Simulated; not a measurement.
## Structure optimisation: caesium, hcp

Level of theory: DFT, BLYP, plane waves (420 eV) with PAW, scalar-relativistic. The PAW files were generated under PBE, with cores re-solved for the functional.

k-point mesh 7×7×4, Fermi-Dirac smearing 0.1 eV, no spin polarisation. Cell and atoms relax.

Starting structure:

```yaml
crystal:
  lattice:
    - [5.385475234, 0.0, 0.0]
    - [-2.692737617, 4.6639583641, 0.0]
    - [0.0, 0.0, 8.7944810571]
  atoms:
    - { symbol: Cs, position: [0.3333333333, 0.6666666667, 0.25] }
    - { symbol: Cs, position: [0.6666666667, 0.3333333333, 0.75] }
hamiltonian:
  xc: blyp
  pseudopotentials:
    kind: paw
    paw:
      Cs: "pseudopotentials/Cs.paw"
basis:
  ecutwfc: 420
  fft_grid_basis: typed
kpoints:
  mp_grid: { grid: [7, 7, 4], shift: [0, 0, 0] }
magnetization:
  spin_polarized: false
scf:
  occupations: { method: fermi_dirac, width: 0.1 }
relax:
  max_steps: 60
  f_tol: 0.01
  cell: {}
output:
  write_density: true
  write_potential: true
  elf: true
  volumetric_format: npy
```

Task: What cell does the relaxation end in?

Result: P6_3/mmc with a = 5.608 Å, c = 9.170 Å (c/a = 1.635); 124.87 Å³ per atom against 110.45 at the start (13.1 %).

Task: How much energy does the relaxation gain?

Result: 10.4 meV per atom.

The BLYP relaxation behind this (2 atoms in its input) needed 15 s of wall time on 2 threads of Intel Xeon Platinum 8259CL (Skylake/Cascade Lake). The host was shared with other jobs. The program was a development build.
